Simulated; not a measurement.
# TiO under strain — electric field gradients

The cell is a structure deposited in the COD, relaxed with PBE at fixed cell and then changed (z compressed by 2 %, ions relaxed).

```
CELL_PARAMETERS angstrom
4.67000 -2.07100 0.00000
4.67000 2.07100 0.00000
-1.76356 0.00000 5.47143
ATOMIC_POSITIONS crystal
Ti 0.00000 0.00000 0.50000
Ti 0.33854 0.33854 0.17413
Ti 0.66146 0.66146 0.82587
Ti 0.34941 0.34941 0.67423
Ti 0.65059 0.65059 0.32577
O 0.16982 0.16982 0.34042
O 0.83018 0.83018 0.65958
O 0.17169 0.17169 0.83226
O 0.82831 0.82831 0.16774
O 0.50000 0.50000 0.00000
```

Sites (sets of like atoms) are named by element and the number of their first atom in this list.

Method: Kohn–Sham DFT, PBE, plane waves and PAW, scalar-relativistic, collinear spin, 420 eV cutoff, Γ-centred 10×10×7 k-points, Fermi–Dirac smearing 0.05 eV. Start moments as typed (μB): 2 on each Ti, none on the rest.

C_Q = eQV_zz/h, which is 24.18 MHz for Q = 1 b and V_zz = 10²¹ V/m²; η = (V_xx − V_yy)/V_zz.

47Ti: I = 5/2, Q = 302.0 mb; ¹⁷O: I = 5/2, Q = -25.58 mb. Nuclear quadrupole moments: year-2017 set (Pyykkö).

| site | atoms (order as listed) | first shell | V_xx, V_yy, V_zz (10²¹ V/m²) | η | C_Q (MHz) |
| --- | --- | --- | --- | --- | --- |
| Ti1 | 1 | 4 O at 2.06–2.08 Å | 2.13, 4.30, -6.43 | 0.34 | -47.0 |
| Ti2 | 2, 3 | 5 O at 2.05–2.10 Å | 1.33, 1.59, -2.91 | 0.09 | -21.3 |
| Ti4 | 4, 5 | 5 O at 1.97–2.13 Å | 0.27, 2.69, -2.96 | 0.82 | -21.6 |
| O6 | 6, 7 | 5 Ti at 2.06–2.13 Å | -0.25, -1.24, 1.49 | 0.66 | -0.922 |
| O8 | 8, 9 | 5 Ti at 2.07–2.12 Å | -0.18, -0.36, 0.53 | 0.34 | -0.330 |
| O10 | 10 | 4 Ti at 1.97–2.05 Å | 0.55, 2.28, -2.83 | 0.61 | 1.75 |

With no gap above 0.1 eV, as in a metal, the gradients converge slowly in k; expect changes of a tenth or more on a denser mesh. Semilocal functionals can leave a metal where correlation in the d or f shell opens a gap in the real compound, and that would change the values at and beside Ti. The start moments die out, and the run ends without spin.

The relaxation (3 steps) took 94 s of wall time (5.9 min of CPU time) and 2.2 GiB at its peak, on 4 threads of Intel Xeon 6975P-C (Granite Rapids) (x86_64; 16 cores open to the job, memory cap 8.0 GiB, no GPU), a shared host with a load of 0.5 a core.
